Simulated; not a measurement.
ZnNi2O5: from a guess to a relaxed structure

Level of theory: DFT PBE, scalar-relativistic, plane waves, PAW. Cutoff 420 eV, Gaussian smearing, Γ-centred meshes. Cell and atoms relax first on a coarse mesh, the cell is then made exact in the group found at 0.06 to 0.08 Å, and last on a converged mesh; the steps can't lower the symmetry of their start. Collinear spin, starting moments Ni 2.0 (×4) μB.

This trial cell of ZnNi2O5 was written down by chemical analogy (Cmcm, No. 63). Its size is a guess.

Space group Cmcm (No. 63). a = 3.500 Å, b = 9.500 Å, c = 10.400 Å, α = 90.00°, β = 90.00°, γ = 90.00°
| atom | site | symmetry | x | y | z |
| --- | --- | --- | --- | --- | --- |
| Zn | 4c | m2m | 0.0000 | 0.1160 | 0.7500 |
| Ni | 8f | m.. | 0.5000 | 0.2980 | 0.5980 |
| O | 8f | m.. | 0.5000 | 0.4600 | 0.6150 |
| O | 4c | m2m | 0.5000 | 0.2400 | 0.7500 |
| O | 8f | m.. | 0.5000 | 0.2560 | 0.0730 |

Q: Describe the relaxed structure.

A: The symmetry stays Cmcm (No. 63). The volume per atom grows by 14.8 %, from 10.8 to 12.4 Å³. The shortest distance goes from 1.55 Å (Ni–O) to 1.76 Å (Ni–O). The end is written in a standard setting, so origin, axes and order of atoms can differ from the start's. Conventional cell: a = 3.544 Å, b = 10.021 Å, c = 11.181 Å. Zn has 2 O at 1.92 Å, 2 O at 2.08 Å and 2 O at 2.44 Å; Ni is surrounded by 1 O at 1.76 Å and 4 O at 1.87–1.93 Å; O on a site of symmetry m has 1 Ni at 1.76 Å and 1 Zn at 1.92 Å; O on a site of symmetry m2m is surrounded by 2 Ni at 1.90 Å and 2 Zn at 2.08 Å; around O on a second site of symmetry m lie 3 Ni at 1.87–1.93 Å and 1 Zn at 2.44 Å.

```
Zn Ni O
1.0
     1.77177   -5.01068    0.00000
     1.77177    5.01068    0.00000
     0.00000    0.00000   11.18101
Zn Ni O
2 4 10
Direct
  0.92245 0.07755 0.25000
  0.07755 0.92245 0.75000
  0.22620 0.77380 0.09875
  0.22620 0.77380 0.40125
  0.77380 0.22620 0.90125
  0.77380 0.22620 0.59875
  0.05308 0.94692 0.12466
  0.05308 0.94692 0.37534
  0.94692 0.05308 0.87534
  0.94692 0.05308 0.62466
  0.31320 0.68680 0.25000
  0.22163 0.77837 0.57395
  0.22163 0.77837 0.92605
  0.68680 0.31320 0.75000
  0.77837 0.22163 0.07395
  0.77837 0.22163 0.42605
```

Q: Is it a metal?

A: The gap on the 10×10×4 mesh of the 16-atom cell is 0 eV (a metal) and the net moment per atom is 0.38 μB. The moment by site is Ni 0.7 (×4); O 0.6 (×4) μB.

The last run used collinear spin and Gaussian smearing of 0.10 eV. In such compounds of Ni a zero gap at this level may well be an artefact, since no Hubbard U is applied. Another magnetic order may lie lower. Symmetry constrained the relaxation, so the result can be a saddle point. Site moments count only spheres around the atoms; the net moment includes the space between them.

Time and hardware: of two of the runs behind this (PBE cell relaxation; inputs of 16 atoms), the shorter needed 4.3 min of wall time and the longer 13 min, on one thread of Intel Xeon 6975P-C (Granite Rapids). Launch command: `dft run input.yaml --threads 1 --pin off --max-ram 2560MiB --backend cpu --events-out ev --progress --plain --runs-dir out`. The hosts were shared with other jobs. The program was a development build.
